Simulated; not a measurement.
Structure: an ordered 4-atom cell of LiScS2 on the rocksalt lattice (R-3m), at its r2SCAN minimum. The symmetry is R-3m (No. 166, trigonal); conventional cell a = 3.690 Å, c = 18.230 Å, 17.92 Å³ an atom. Li is surrounded by 6 S at 2.65 Å; Sc is surrounded by 6 S at 2.58 Å; S is surrounded by 3 Sc at 2.58 Å and 3 Li at 2.65 Å.

```xyz
4
Lattice="1.8452 1.0653 6.0766 -1.8452 1.0653 6.0766 0.0000 -2.1306 6.0766" Properties=species:S:1:pos:R:3 pbc="T T T"
Li    1.8452    1.0653    6.0766
Sc    0.0000    0.0000    9.1149
S     0.0000    0.0000    4.4954
S     0.0000    0.0000   13.7344
```

5 runs of the program on this cell differ in the functional (and in the settings that go with it). Levels are in eV from each run's valence top; v1 is the last filled band, c1 the first empty one.

Run A, mean stress -4.7 GPa (compression positive):
```
point     v5     v3     v1    c1    c2    c3
    Γ  -1.79  -0.10   0.00  2.28  2.28  2.65
    T  -2.01  -1.73  -0.12  2.29  2.29  2.70
   H₂  -3.39  -2.53  -1.32  2.66  3.00  3.31
    L  -3.13  -1.95  -0.98  1.85  3.38  3.58
   S₀  -3.20  -2.49  -1.37  2.69  3.13  3.22
    F  -3.63  -1.47  -1.38  1.35  3.40  3.58
```

Run B, mean stress -0.6 GPa (compression positive):
```
point     v5     v3     v1    c1    c2    c3
    Γ  -1.96  -0.10   0.00  4.35  4.35  4.78
    T  -2.18  -1.89  -0.14  4.36  4.36  4.77
   H₂  -3.77  -2.79  -1.50  4.77  5.15  5.55
    L  -3.51  -2.14  -1.14  3.80  5.60  5.86
   S₀  -3.55  -2.74  -1.55  4.80  5.33  5.41
    F  -4.06  -1.59  -1.55  3.21  5.68  5.89
```

Run C, mean stress -0.5 GPa (compression positive):
```
point     v5     v3     v1    c1    c2    c3
    Γ  -1.91  -0.10   0.00  3.64  3.64  4.06
    T  -2.12  -1.84  -0.14  3.65  3.65  4.06
   H₂  -3.70  -2.73  -1.46  4.05  4.42  4.82
    L  -3.45  -2.09  -1.12  3.08  4.88  5.13
   S₀  -3.49  -2.69  -1.52  4.08  4.60  4.68
    F  -3.99  -1.56  -1.53  2.52  4.95  5.16
```

Run D, mean stress 0.0 GPa (compression positive):
```
point     v5     v3     v1    c1    c2    c3
    Γ  -1.80  -0.09   0.00  2.80  2.80  3.19
    T  -1.97  -1.73  -0.13  2.81  2.81  3.27
   H₂  -3.40  -2.52  -1.34  3.21  3.55  3.85
    L  -3.16  -1.96  -1.02  2.37  3.90  4.13
   S₀  -3.20  -2.48  -1.39  3.24  3.67  3.75
    F  -3.65  -1.46  -1.40  1.87  3.94  4.13
```

Run E, mean stress +6.7 GPa (compression positive):
```
point     v5     v3     v1     c1     c2     c3
    Γ  -2.22  -0.10   0.00  11.02  11.02  11.49
    T  -2.59  -2.12  -0.18  11.01  11.01  11.25
   H₂  -4.64  -3.39  -1.85  11.30  11.82  12.66
    L  -4.43  -2.49  -1.53   9.98  12.59  13.02
   S₀  -4.37  -3.33  -1.92  11.33  12.26  12.28
    F  -5.11  -2.01  -1.78   9.15  12.42  12.91
```

Q: Match the runs to LDA, r2SCAN, HSE06, PBE0, Hartree-Fock.

A: A is LDA, B is PBE0, C is HSE06, D is r2SCAN, E is Hartree-Fock. In order of the gap: LDA 1.35, r2SCAN 1.87, HSE06 2.52, PBE0 3.21, Hartree-Fock 9.15 eV. The stress vanishes for r2SCAN, which relaxed the cell.

No spin polarisation. The prototype was imposed, so other structures may be more stable.

The program warns that its thresholds are loose for a hybrid's stress.

Run times: 8 timed runs behind this (inputs of 4 atoms) took 3.2 s to 5.4 min of wall time each (median 16 s), on 2 threads (processor not recorded). For example: LDA single point, 3.2 s; PBE band structure, 3.7 s; r2SCAN single point, 6.8 s; r2SCAN relaxation, 20 s; HSE06 single point, 3.9 min; PBE0 single point, 4 min. This isn't a like-for-like benchmark. The program was a development build.
